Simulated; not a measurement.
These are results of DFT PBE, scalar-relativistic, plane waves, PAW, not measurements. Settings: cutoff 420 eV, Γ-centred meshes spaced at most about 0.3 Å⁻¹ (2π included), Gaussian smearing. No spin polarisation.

These are static total energies at zero pressure.

Question: Order these relaxed structures of Ga₃BAs₄ by energy, lowest first, with the energy over the lowest of them.
1.

```cif
data_structure
_symmetry_space_group_name_H-M 'P-43m'
_symmetry_Int_Tables_number 215
_cell_length_a 5.5117
_cell_length_b 5.5117
_cell_length_c 5.5117
_cell_angle_alpha 90.000
_cell_angle_beta 90.000
_cell_angle_gamma 90.000
_cell_volume 167.44
loop_
_atom_site_label
_atom_site_type_symbol
_atom_site_symmetry_multiplicity
_atom_site_Wyckoff_symbol
_atom_site_fract_x
_atom_site_fract_y
_atom_site_fract_z
_atom_site_occupancy
Ga1 Ga 3 c 0.50000 0.00000 0.50000 1
B1 B 1 a 0.00000 0.00000 0.00000 1
As1 As 4 e 0.22767 0.77233 0.77233 1
```

2.

```cif
data_structure
_symmetry_space_group_name_H-M 'P-4m2'
_symmetry_Int_Tables_number 115
_cell_length_a 3.8700
_cell_length_b 3.8700
_cell_length_c 11.2205
_cell_angle_alpha 90.000
_cell_angle_beta 90.000
_cell_angle_gamma 90.000
_cell_volume 168.05
loop_
_atom_site_label
_atom_site_type_symbol
_atom_site_symmetry_multiplicity
_atom_site_Wyckoff_symbol
_atom_site_fract_x
_atom_site_fract_y
_atom_site_fract_z
_atom_site_occupancy
Ga1 Ga 2 e 0.00000 0.00000 0.76558 1
Ga2 Ga 1 c 0.50000 0.50000 0.50000 1
B1 B 1 b 0.50000 0.50000 0.00000 1
As1 As 2 g 0.50000 0.00000 0.10007 1
As2 As 2 g 0.00000 0.50000 0.36698 1
```

3.

```cif
data_structure
_symmetry_space_group_name_H-M 'I-42m'
_symmetry_Int_Tables_number 121
_cell_length_a 5.5174
_cell_length_b 5.5174
_cell_length_c 10.9511
_cell_angle_alpha 90.000
_cell_angle_beta 90.000
_cell_angle_gamma 90.000
_cell_volume 333.37
loop_
_atom_site_label
_atom_site_type_symbol
_atom_site_symmetry_multiplicity
_atom_site_Wyckoff_symbol
_atom_site_fract_x
_atom_site_fract_y
_atom_site_fract_z
_atom_site_occupancy
Ga1 Ga 2 a 0.00000 0.00000 0.00000 1
Ga2 Ga 4 d 0.50000 0.00000 0.25000 1
B1 B 2 b 0.50000 0.50000 0.00000 1
As1 As 8 i 0.22035 0.22035 0.38532 1
```

Answer: 3 (0 meV/atom), 1 (41 meV/atom), 2 (64 meV/atom). Forms: cell 3 I-42m; cell 1 P-43m; cell 2 P-4m2. Counting As atoms around B and Ga (those within 1.25 times the shortest such distance or 1.15 times the sum of covalent radii): cell 3 has Ga 4, B 4; cell 1 has Ga 4, B 4; cell 2 has Ga 4, B 4. All come from invented guesses.

Cells relaxed within their symmetry can be saddle points. Some types were kept out of the candidates beforehand, so the set may lack a known form.
